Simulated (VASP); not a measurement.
# Au (a cell with a defect) in VASP: further runs

One crystal, Au (a cell with a defect), is run at these levels: LDA, PBE, PBEsol; tasks: relaxation of the atoms.

All numbers are computed with VASP 6.6.1; they aren't measurements. Logs are shortened: lines on timing, memory, paths and dates and some standing lists are left out, and cuts for length are marked.

## Step 1: The crystal as given

The cell holds a defect, 31 atoms: a = 8.102 Å, b = 8.102 Å, c = 8.102 Å, α = 90.00°, β = 90.00°, γ = 90.00°.

The cell was built by a generator and needn't be a form met in nature.

## Step 2: Relaxation of the atoms, LDA

Input file INCAR:

```
SYSTEM = Au
  PREC = Accurate
  ENCUT = 320
  EDIFF = 1E-6
  ISMEAR = -1
  SIGMA = 0.05
  LREAL = .FALSE.
  LASPH = .TRUE.
  NELM = 100
  ALGO = Normal
  ISIF = 2
  LWAVE = .FALSE.
  LCHARG = .FALSE.
  GGA = CA
  IBRION = 2
  NSW = 60
  EDIFFG = -0.005
```

Input file KPOINTS:

```
Automatic mesh
0
G
  5 5 5
  0 0 0
```

Input file POSCAR:

```
Au
1.0
    8.1020000000      0.0000000000      0.0000000000
    0.0000000000      8.1020000000      0.0000000000
    0.0000000000      0.0000000000      8.1020000000
Au
31
Direct
    0.0000000000      0.0000000000      0.5000000000
    0.0000000000      0.5000000000      0.0000000000
    0.0000000000      0.5000000000      0.5000000000
    0.5000000000      0.0000000000      0.0000000000
    0.5000000000      0.0000000000      0.5000000000
    0.5000000000      0.5000000000      0.0000000000
    0.5000000000      0.5000000000      0.5000000000
    0.0000000000      0.2500000000      0.2500000000
    0.0000000000      0.2500000000      0.7500000000
    0.0000000000      0.7500000000      0.2500000000
    0.0000000000      0.7500000000      0.7500000000
    0.5000000000      0.2500000000      0.2500000000
    0.5000000000      0.2500000000      0.7500000000
    0.5000000000      0.7500000000      0.2500000000
    0.5000000000      0.7500000000      0.7500000000
    0.2500000000      0.0000000000      0.2500000000
    0.2500000000      0.0000000000      0.7500000000
    0.2500000000      0.5000000000      0.2500000000
    0.2500000000      0.5000000000      0.7500000000
    0.7500000000      0.0000000000      0.2500000000
    0.7500000000      0.0000000000      0.7500000000
    0.7500000000      0.5000000000      0.2500000000
    0.7500000000      0.5000000000      0.7500000000
    0.2500000000      0.2500000000      0.0000000000
    0.2500000000      0.2500000000      0.5000000000
    0.2500000000      0.7500000000      0.0000000000
    0.2500000000      0.7500000000      0.5000000000
    0.7500000000      0.2500000000      0.0000000000
    0.7500000000      0.2500000000      0.5000000000
    0.7500000000      0.7500000000      0.0000000000
    0.7500000000      0.7500000000      0.5000000000
```

Potentials or basis: VASP PAW LDA potentials, release 64 (Au).

Command:

```bash
cat potpaw_LDA.64/Au/POTCAR > POTCAR
mpirun -np 1 vasp_std > vasp.out
```

OUTCAR:

```text
SYSTEM = Au
   PREC = Accurate
   ENCUT = 320
   EDIFF = 1E-6
   ISMEAR = -1
   LREAL = .FALSE.
   LASPH = .TRUE.
   NELM = 100
   ISIF = 2
   GGA = CA
   IBRION = 2
   NSW = 60
   EDIFFG = -0.005

 ion  position               nearest neighbor table
   1  0.000  0.000  0.500-   8 2.86   9 2.86  10 2.86  11 2.86  16 2.86  17 2.86  20 2.86  21 2.86
                            25 2.86  27 2.86  29 2.86  31 2.86
   2  0.000  0.500  0.000-   8 2.86   9 2.86  10 2.86  11 2.86  18 2.86  19 2.86  22 2.86  23 2.86
                            24 2.86  26 2.86  28 2.86  30 2.86
   3  0.000  0.500  0.500-   8 2.86   9 2.86  10 2.86  11 2.86  18 2.86  19 2.86  22 2.86  23 2.86
                            25 2.86  27 2.86  29 2.86  31 2.86
   4  0.500  0.000  0.000-  12 2.86  13 2.86  14 2.86  15 2.86  16 2.86  17 2.86  20 2.86  21 2.86
                            24 2.86  26 2.86  28 2.86  30 2.86
   5  0.500  0.000  0.500-  12 2.86  13 2.86  14 2.86  15 2.86  16 2.86  17 2.86  20 2.86  21 2.86
                            25 2.86  27 2.86  29 2.86  31 2.86
   6  0.500  0.500  0.000-  12 2.86  13 2.86  14 2.86  15 2.86  18 2.86  19 2.86  22 2.86  23 2.86
                            24 2.86  26 2.86  28 2.86  30 2.86
   7  0.500  0.500  0.500-  12 2.86  13 2.86  14 2.86  15 2.86  18 2.86  19 2.86  22 2.86  23 2.86
                            25 2.86  27 2.86  29 2.86  31 2.86
   8  0.000  0.250  0.250-   1 2.86   2 2.86   3 2.86  16 2.86  18 2.86  20 2.86  22 2.86  24 2.86
                            25 2.86  28 2.86  29 2.86
   9  0.000  0.250  0.750-   1 2.86   2 2.86   3 2.86  17 2.86  19 2.86  21 2.86  23 2.86  24 2.86
[... 31 lines left out ...]
  25  0.250  0.250  0.500-   1 2.86   3 2.86   5 2.86   7 2.86   8 2.86   9 2.86  12 2.86  13 2.86
                            16 2.86  17 2.86  18 2.86  19 2.86
  26  0.250  0.750  0.000-   2 2.86   4 2.86   6 2.86  10 2.86  11 2.86  14 2.86  15 2.86  16 2.86
                            17 2.86  18 2.86  19 2.86
  27  0.250  0.750  0.500-   1 2.86   3 2.86   5 2.86   7 2.86  10 2.86  11 2.86  14 2.86  15 2.86
                            16 2.86  17 2.86  18 2.86  19 2.86
  28  0.750  0.250  0.000-   2 2.86   4 2.86   6 2.86   8 2.86   9 2.86  12 2.86  13 2.86  20 2.86
                            21 2.86  22 2.86  23 2.86
  29  0.750  0.250  0.500-   1 2.86   3 2.86   5 2.86   7 2.86   8 2.86   9 2.86  12 2.86  13 2.86
                            20 2.86  21 2.86  22 2.86  23 2.86
  30  0.750  0.750  0.000-   2 2.86   4 2.86   6 2.86  10 2.86  11 2.86  14 2.86  15 2.86  20 2.86
                            21 2.86  22 2.86  23 2.86
  31  0.750  0.750  0.500-   1 2.86   3 2.86   5 2.86   7 2.86  10 2.86  11 2.86  14 2.86  15 2.86
                            20 2.86  21 2.86  22 2.86  23 2.86

  LATTYP: Found a simple cubic cell.
 ALAT       =     8.1020000000

  Lattice vectors:

 A1 = (   8.1020000000,   0.0000000000,   0.0000000000)
 A2 = (   0.0000000000,   8.1020000000,   0.0000000000)
 A3 = (   0.0000000000,   0.0000000000,   8.1020000000)

Analysis of symmetry for initial positions (statically):
=====================================================================
 Subroutine PRICEL returns:
 Original cell was already a primitive cell.

[... 186 lines left out ...]
  Fermi-wavevector in a.u.,A,eV,Ry     =   1.411673  2.667675 27.113964  1.992820
  Thomas-Fermi vector in A             =   2.533500
   LORBIT       =      0    0 simple, 1 ext, 2 COOP (PROOUT), +10 PAW based schemes
   GGA     = CA    functional components
   LHFCALC =     F    Hartree Fock is set to
   AEXX    =    0.0000 exact exchange contribution
   IVDW    =     0    specifies the selected vdW correction
   LEPSILON=     F    determine dielectric tensor
   LRPA    =     F    only Hartree local field effects (RPA)
 conjugate gradient relaxation of ions
 non-spin polarized calculation
  energy-cutoff  :      320.00
  volume of cell :      531.83
 maximum number of plane-waves:      6931
 NGX is ok and might be reduce to    48
   NGX = 23   NGY = 23   NGZ = 23

--------------------------------------- Ionic step        1  -------------------------------------------

 number of electron     341.0000591 magnetization

 Free energy of the ion-electron system (eV)
  ---------------------------------------------------
  ext. energy  EPLUGINS =         0.00000000
  ---------------------------------------------------
  free energy    TOTEN  =      -137.10552452 eV

  energy without entropy =     -137.02642543  energy(sigma->0) =     -137.06597498

------------------------ aborting loop because EDIFF is reached ----------------------------------------

  FORCE on cell =-STRESS in cart. coord.  units (eV):
  Direction    XX          YY          ZZ          XY          YZ          ZX
  --------------------------------------------------------------------------------------
  -------------------------------------------------------------------------------------
  Total       -8.9144299     -8.9144299     -8.9144299     -0.0000000      0.0000000     -0.0000000
  in kB      -26.8551413    -26.8551413    -26.8551413     -0.0000000      0.0000000     -0.0000000
  external PRESSURE =     -26.8551413 kB  Pullay stress =       0.0000000 kB
[... 312 lines left out ...]
--------------------------------------- Ionic step        6  -------------------------------------------

 number of electron     341.0000250 magnetization

 Free energy of the ion-electron system (eV)
  ---------------------------------------------------
  ext. energy  EPLUGINS =         0.00000000
  ---------------------------------------------------
  free energy    TOTEN  =      -137.23743365 eV

  energy without entropy =     -137.15175911  energy(sigma->0) =     -137.19459638

 E-fermi :   9.1808     XC(G=0): -12.9090

 val. band max:        9.1234459082   @ k =   0.4000   0.2000   0.2000
 cond. band min:       9.2011466477   @ k =   0.4000   0.2000   0.2000
 fundamental gap:      0.0777007395
 Fermi energy:         9.1807926996

 k-point     1 :       0.0000    0.0000    0.0000
  band No.  band energies     occupation
      1      -0.7726      2.00000
      2       1.6242      2.00000
      3       1.6242      2.00000
      4       1.6242      2.00000
      5       1.6259      2.00000
      6       1.6405      2.00000
[... 1839 lines left out ...]
    181      11.1825      0.00000
    182      11.2116      0.00000
 [bands above 182 left out]

------------------------ aborting loop because EDIFF is reached ----------------------------------------

  FORCE on cell =-STRESS in cart. coord.  units (eV):
  Direction    XX          YY          ZZ          XY          YZ          ZX
  --------------------------------------------------------------------------------------
  -------------------------------------------------------------------------------------
  Total      -10.5832460    -10.5832460    -10.5832460      0.0000000     -0.0000000     -0.0000000
  in kB      -31.8825286    -31.8825286    -31.8825286      0.0000000     -0.0000000     -0.0000000
  external PRESSURE =     -31.8825286 kB  Pullay stress =       0.0000000 kB
[... 46 lines left out ...]
  FREE ENERGIE OF THE ION-ELECTRON SYSTEM (eV)
  ---------------------------------------------------
  free  energy   TOTEN  =      -137.2374336478 eV

  energy  without entropy=     -137.1517591054  energy(sigma->0) =     -137.19459638

 reached required accuracy - stopping structural energy minimisation
```

OSZICAR:

```text
N       E                     dE             d eps       ncg     rms          rms(c)
DAV:   1     0.179789167740E+04    0.17979E+04   -0.13113E+05  4144   0.110E+03
DAV:   2    -0.733269281213E+02   -0.18712E+04   -0.17756E+04  4392   0.293E+02
DAV:   3    -0.146287309102E+03   -0.72960E+02   -0.70883E+02  4384   0.544E+01
DAV:   4    -0.147351448362E+03   -0.10641E+01   -0.10574E+01  4424   0.648E+00
[... 48 lines left out ...]
DAV:   2    -0.137237472259E+03   -0.35132E-03   -0.35642E-03  4332   0.157E-01    0.674E-02
DAV:   3    -0.137237439149E+03    0.33110E-04   -0.14281E-04  4272   0.273E-02    0.450E-02
DAV:   4    -0.137237436779E+03    0.23695E-05   -0.61739E-05  4336   0.171E-02    0.845E-03
DAV:   5    -0.137237433933E+03    0.28467E-05   -0.91750E-06  4200   0.742E-03    0.553E-03
DAV:   6    -0.137237433648E+03    0.28479E-06   -0.89971E-07  2424   0.272E-03
   6 F= -.13723743E+03 E0= -.13719460E+03  d E =-.369406E-02
```

It took 24 min on 1 thread of Intel Xeon 6975P-C (Granite Rapids), shared host; peak memory 0.48 GiB.

Results:

```
Free energy               : -137.2374 eV
Energy gained by relaxing : 4.3 meV/atom
Ionic steps               : 6
Pressure after relaxing   : -3.2 GPa
Band gap on the k mesh    : none (metal or under the smearing width)
```

The path:
```tsv
step	energy change (eV)	largest force (eV/Å)	pressure (GPa)
1	0.0000	0.4020	-2.69
2	-0.0770	0.2556	-2.92
3	-0.1281	0.0834	-3.18
4	-0.1282	0.0814	-3.17
5	-0.1316	0.0245	-3.18
6	-0.1319	0.0006	-3.19
```

Final structure:
```xyz
31
Lattice="8.1020 0.0000 0.0000 0.0000 8.1020 0.0000 0.0000 0.0000 8.1020" Properties=species:S:1:pos:R:3 pbc="T T T"
Au    0.0000    0.0000    4.0510
Au    0.0000    4.0510    0.0000
Au    0.0000    4.0510    4.0510
Au    4.0510    0.0000    0.0000
Au    4.0510    0.0000    4.0510
Au    4.0510    4.0510    0.0000
Au    4.0510    4.0510    4.0510
Au    0.0000    1.9880    1.9880
Au    0.0000    1.9880    6.1140
Au    0.0000    6.1140    1.9880
Au    0.0000    6.1140    6.1140
Au    4.0510    2.0184    2.0184
Au    4.0510    2.0184    6.0836
Au    4.0510    6.0836    2.0184
Au    4.0510    6.0836    6.0836
Au    1.9880    0.0000    1.9880
Au    1.9880    0.0000    6.1140
Au    2.0184    4.0510    2.0184
Au    2.0184    4.0510    6.0836
Au    6.1140    0.0000    1.9880
Au    6.1140    0.0000    6.1140
Au    6.0836    4.0510    2.0184
Au    6.0836    4.0510    6.0836
Au    1.9880    1.9880    0.0000
Au    2.0184    2.0184    4.0510
Au    1.9880    6.1140    0.0000
Au    2.0184    6.0836    4.0510
Au    6.1140    1.9880    0.0000
Au    6.0836    2.0184    4.0510
Au    6.1140    6.1140    0.0000
Au    6.0836    6.0836    4.0510
```

(Continued in part 2 of 2.)
